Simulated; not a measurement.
Level of theory: DFT PBE, scalar-relativistic, plane waves, PAW. All cells share a 420 eV cutoff and Γ-centred k meshes spaced at most about 0.3 Å⁻¹ (about 0.25 or finer for metals, 2π included). No spin polarisation.

All energies are static (0 K, no zero-point motion).

Two relaxed structures of SiBr₇:

A.

```
CELL_PARAMETERS angstrom
0.00000 4.68309 4.68309
4.68309 0.00000 4.68309
4.68309 4.68309 0.00000
ATOMIC_POSITIONS crystal
Si 0.50000 0.50000 0.50000
Br 0.00000 0.00000 0.00000
Br 0.00000 0.50000 0.00000
Br 0.50000 0.00000 0.00000
Br 0.00000 0.50000 0.50000
Br 0.50000 0.00000 0.50000
Br 0.00000 0.00000 0.50000
Br 0.50000 0.50000 0.00000
```

B.

```
CELL_PARAMETERS angstrom
4.49160 2.59323 3.66748
-4.49160 2.59323 3.66748
0.00000 -5.18646 3.66748
ATOMIC_POSITIONS crystal
Si 0.00000 0.00000 0.00000
Br 0.86136 0.13864 0.50000
Br 0.50000 0.86136 0.13864
Br 0.13864 0.50000 0.86136
Br 0.13864 0.86136 0.50000
Br 0.50000 0.13864 0.86136
Br 0.86136 0.50000 0.13864
Br 0.50000 0.50000 0.50000
```

Question: Which is lower in energy, and by how much?

Answer: B is lower, by 189 meV/atom. A has space group Fm-3m (No. 225), 25.7 Å³/atom and no gap on its mesh; B has space group R-3m (No. 166), 32.0 Å³/atom and no gap. Counting Br atoms around Si (those within 1.25 times the shortest such distance or 1.15 times the sum of covalent radii, 1.27 where that leaves under three; the shortest distance is added where it exceeds 1.18 times the sum of covalent radii), A has Si 12 from 3.3 Å and B has Si 12 from 3.4 Å. B holds Br–Br pairs (shortest 2.49 Å); in A the shortest Br–Br distance is 3.31 Å. The lower one is the more open, so pressure narrows the difference. Even the lower one lies +0.40 eV/atom against the reference forms of the elements (uncorrected), so neither is stable at this level. In A, around Si lie 12 Br at 3.31 Å (long against the sum of covalent radii); around Br on a site of symmetry m-3m lie 12 Br at 3.31 Å; Br on a site of symmetry mmm is surrounded by 10 Br at 3.31 Å and 2 Si at 3.31 Å. In B, Si has 12 Br at 3.41 Å (long against the sum of covalent radii); Br on a site of symmetry 2 has 1 Br at 2.49 Å, 3 Br at 3.25 Å and 2 Si at 3.41 Å; around Br on a site of symmetry -3m lie 6 Br at 3.25 Å. Both come from invented guesses.

No dispersion correction is applied, so the spacing and binding between layers, chains or molecules are poorly described (R-3m), and this can change margins and order among such cells. In Fm-3m, R-3m an odd number of electrons in the primitive cell allows no gap without spin; a larger cell or a magnetic state could open one. Cells relaxed within their symmetry can be saddle points.
